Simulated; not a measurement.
Geometry optimisation: input, command and trajectory.

```yaml
crystal:
  lattice:
    - [5.6210608775, 0.0406152059, 0.0551121729]
    - [0.0406152059, 6.6962317005, -0.2803727205]
    - [0.0551121729, -0.2803727205, 6.6673801212]
  atoms:
    - { symbol: Ti, position: [0.0041149813, 0.0463456541, 0.4181899084] }
    - { symbol: Ti, position: [0.4920493509, 0.5425573173, 0.9787750549] }
    - { symbol: Ti, position: [0.7534619063, 0.1841793565, 0.8112739931] }
    - { symbol: Ti, position: [0.2363270729, 0.7989243261, 0.7033791582] }
    - { symbol: Cu, position: [0.9955161076, 0.5344862046, 0.9626705148] }
    - { symbol: Cu, position: [0.4993274821, 0.0421668088, 0.4603228052] }
    - { symbol: Cu, position: [0.7642306791, 0.2960835227, 0.1984823276] }
    - { symbol: Cu, position: [0.731521595, 0.7953000171, 0.7179607543] }
    - { symbol: Mo, position: [0.0102202622, 0.9396028401, 0.0326345152] }
    - { symbol: Mo, position: [0.4976192399, 0.9728695357, 0.0640028695] }
    - { symbol: Mo, position: [0.263587568, 0.2925283743, 0.2013951086] }
    - { symbol: Mo, position: [0.2553204998, 0.7239812175, 0.2638109648] }
    - { symbol: Au, position: [0.9932917415, 0.462520062, 0.551134887] }
    - { symbol: Au, position: [0.2504364726, 0.2006428771, 0.7835881947] }
    - { symbol: Au, position: [0.5001519387, 0.4583826177, 0.5469513062] }
    - { symbol: Au, position: [0.7522029009, 0.7118834635, 0.2999349697] }
  symmetry: { detect: false }
basis:
  ecutwfc: 420
kpoints:
  mp_grid: { grid: [4, 3, 3] }
hamiltonian:
  xc: pbe
scf:
  occupations: { method: gaussian, width: 0.1 }
  lower_state_search: "off"
output:
  forces: true
  stress: true
  eigenvalues: true
relax:
  adjacent_minimum: "off"
  f_tol: 0.04
  max_steps: 25
  cell: { stress_tol: 0.3 }
```

```bash
dft run input.yaml --threads 4 --pin off --max-ram 9216MiB --backend cpu --events-out ev --progress --plain --runs-dir out
```

The calculation used DFT PBE, scalar-relativistic, plane waves, PAW.

Of 6 frames 5 are shown, positions in Å and forces in eV/Å; the SCF threshold varies from step to step. Steps run on the plane waves of an earlier cell, with a Pulay correction in the pressure. The basis is chosen afresh for the last frame, the zero of the energies, and at times for earlier ones too; energy and pressure can step there, also at an unchanged geometry. Where two frames share a geometry here, they differ by under 2 meV/atom and 0.3 GPa. The mark taken_back stands on steps that the optimiser undid.

```xyz
16
Lattice="5.6211 0.0406 0.0551 0.0406 6.6962 -0.2804 0.0551 -0.2804 6.6674" Properties=species:S:1:pos:R:3:forces:R:3 pbc="T T T" step=1 free_energy_over_end_meV_per_atom=1.41 pressure_GPa=0.01
Ti    0.0481    0.1933    2.7755    0.0519    0.0426    0.1089
Ti    2.8418    3.3787    6.4009   -0.0787    0.0311   -0.1712
Ti    4.2874    1.0365    5.3990    0.0575    0.0370    0.0205
Ti    1.3996    5.1622    4.4787   -0.0663   -0.0966    0.0922
Cu    5.6706    3.3496    6.3235   -0.0045   -0.0235   -0.0731
Cu    2.8338    0.1736    3.0848    0.0438    0.1018    0.0225
Cu    4.3188    1.9580    1.2825   -0.0278    0.0350    0.0376
Cu    4.1838    5.1539    4.6043    0.0299   -0.0697   -0.0103
Mo    0.0974    6.2831   -0.0453   -0.0842    0.1204   -0.1085
Mo    2.8402    6.5168    0.1814    0.0481   -0.0502   -0.1580
Mo    1.5046    1.9131    1.2753    0.0573   -0.1057    0.0596
Mo    1.4791    4.7843    1.5700   -0.0521    0.0836    0.1683
Au    5.6325    2.9830    3.5997   -0.0322   -0.0425    0.0548
Au    1.4591    1.1340    5.1820   -0.0371    0.0971   -0.0814
Au    2.8601    2.9364    3.5458    0.1117   -0.0512    0.0034
Au    4.2736    4.7134    1.8416   -0.0172   -0.1094    0.0349
16
Lattice="5.6163 0.0339 0.0590 0.0322 6.6944 -0.2607 0.0600 -0.2614 6.6515" Properties=species:S:1:pos:R:3:forces:R:3 pbc="T T T" step=2 free_energy_over_end_meV_per_atom=0.39 pressure_GPa=0.28
Ti    0.0543    0.2031    2.7915   -0.0024   -0.0717    0.0054
Ti    2.8133    3.4053    6.3802    0.0361   -0.0400    0.0290
Ti    4.2939    1.0570    5.3883   -0.0310    0.0043    0.0509
Ti    1.3906    5.1576    4.5046   -0.0351    0.0415   -0.0405
Cu    5.6586    3.3637    6.3184   -0.0014    0.0221    0.0133
Cu    2.8470    0.1874    3.0776    0.0335    0.0089   -0.0248
Cu    4.3091    1.9589    1.2914   -0.0038   -0.0117   -0.0002
Cu    4.1857    5.1552    4.6058    0.0181   -0.0186   -0.0158
Mo    0.0765    6.3014   -0.0283    0.0039   -0.0615    0.0203
Mo    2.8335    6.5042    0.1777    0.0003   -0.0001    0.0267
Mo    1.5125    1.8968    1.2823   -0.0212    0.0129    0.0260
Mo    1.4616    4.7984    1.5977   -0.0101    0.0616   -0.0057
Au    5.6308    2.9754    3.6107    0.0562    0.0661   -0.0755
Au    1.4575    1.1597    5.1580    0.0190   -0.0719    0.0949
Au    2.8814    2.9314    3.5492   -0.0639    0.0106   -0.0341
Au    4.2581    4.6976    1.8567    0.0018    0.0474   -0.0698
16
Lattice="5.6268 0.0302 0.0563 0.0280 6.6941 -0.2580 0.0571 -0.2587 6.6543" Properties=species:S:1:pos:R:3:forces:R:3 pbc="T T T" step=3 free_energy_over_end_meV_per_atom=0.12 pressure_GPa=-0.04
Ti    0.0544    0.1980    2.7954   -0.0058   -0.0108    0.0185
Ti    2.8139    3.4020    6.3861    0.0090   -0.0291    0.0040
Ti    4.2975    1.0568    5.3953   -0.0021    0.0003    0.0045
Ti    1.3832    5.1618    4.5042    0.0070   -0.0042    0.0077
Cu    5.6653    3.3618    6.3191    0.0008    0.0069    0.0055
Cu    2.8555    0.1900    3.0782    0.0110    0.0094   -0.0125
Cu    4.3159    1.9547    1.2935   -0.0034   -0.0133    0.0070
Cu    4.1881    5.1518    4.6053    0.0046   -0.0122   -0.0062
Mo    0.0717    6.2967   -0.0259    0.0110   -0.0052    0.0015
Mo    2.8340    6.5032    0.1804   -0.0037   -0.0031    0.0038
Mo    1.5118    1.8941    1.2874   -0.0052    0.0022   -0.0069
Mo    1.4609    4.8025    1.5993   -0.0109    0.0435   -0.0112
Au    5.6408    2.9789    3.6020    0.0064    0.0066   -0.0167
Au    1.4581    1.1568    5.1675   -0.0052    0.0115   -0.0007
Au    2.8786    2.9340    3.5468   -0.0085    0.0071    0.0108
Au    4.2613    4.6996    1.8485   -0.0049   -0.0095   -0.0097
16
Lattice="5.6327 0.0276 0.0542 0.0251 6.6807 -0.2586 0.0548 -0.2586 6.6574" Properties=species:S:1:pos:R:3:forces:R:3 pbc="T T T" step=4 free_energy_over_end_meV_per_atom=0.13 pressure_GPa=0.14 taken_back
Ti    0.0567    0.1900    2.8072   -0.0382    0.0275    0.0386
Ti    2.8120    3.3830    6.3933    0.0309   -0.0424   -0.0080
Ti    4.2970    1.0507    5.3954    0.0094    0.0142   -0.0125
Ti    1.3877    5.1489    4.5190    0.0270   -0.0208   -0.0313
Cu    5.6644    3.3513    6.3190    0.0065    0.0024    0.0102
Cu    2.8607    0.1911    3.0774    0.0073   -0.0022   -0.0153
Cu    4.3184    1.9463    1.3011   -0.0006   -0.0166   -0.0086
Cu    4.1948    5.1282    4.6025   -0.0066    0.0253    0.0252
Mo    0.0640    6.2905   -0.0279   -0.0265    0.0226   -0.0100
Mo    2.8342    6.4922    0.1729    0.0607    0.0067   -0.0406
Mo    1.5088    1.8821    1.2898   -0.0283    0.0386    0.0029
Mo    1.4569    4.8149    1.5783   -0.0106   -0.0837    0.1138
Au    5.6457    2.9738    3.5984    0.0174    0.0164   -0.0373
Au    1.4549    1.1557    5.1673   -0.0015    0.0240   -0.0032
Au    2.8802    2.9297    3.5496   -0.0361    0.0106   -0.0199
Au    4.2606    4.6878    1.8435   -0.0108   -0.0227   -0.0041
16
Lattice="5.6339 0.0252 0.0518 0.0224 6.6832 -0.2557 0.0520 -0.2559 6.6551" Properties=species:S:1:pos:R:3:forces:R:3 pbc="T T T" step=6 free_energy_over_end_meV_per_atom=0.00 pressure_GPa=0.01
Ti    0.0510    0.1934    2.8069   -0.0123    0.0063    0.0101
Ti    2.8096    3.3855    6.3906    0.0062   -0.0130   -0.0030
Ti    4.2968    1.0541    5.3922    0.0047    0.0032   -0.0126
Ti    1.3836    5.1525    4.5140    0.0188   -0.0092   -0.0015
Cu    5.6635    3.3539    6.3166    0.0021    0.0010    0.0034
Cu    2.8597    0.1918    3.0739    0.0000    0.0003   -0.0065
Cu    4.3174    1.9442    1.2966   -0.0008   -0.0108    0.0008
Cu    4.1902    5.1351    4.6028   -0.0014    0.0051    0.0117
Mo    0.0645    6.2910   -0.0239   -0.0140    0.0029    0.0062
Mo    2.8327    6.4915    0.1748    0.0210    0.0008   -0.0146
Mo    1.5070    1.8850    1.2882   -0.0098   -0.0007    0.0085
Mo    1.4549    4.8068    1.5925   -0.0057    0.0074    0.0072
Au    5.6439    2.9750    3.5931   -0.0040    0.0017   -0.0076
Au    1.4531    1.1586    5.1653   -0.0020    0.0111   -0.0046
Au    2.8761    2.9316    3.5461   -0.0041    0.0033    0.0047
Au    4.2583    4.6878    1.8422    0.0016   -0.0094   -0.0023
```

The run took 4.5 min on 4 threads of Intel(R) Xeon(R) Processor @ 2.50GHz (Skylake/Cascade Lake), on a shared host, peak memory 1.5 GiB.

The k mesh is coarse. Spin–orbit coupling is left out, which can shift energies with elements as heavy as these.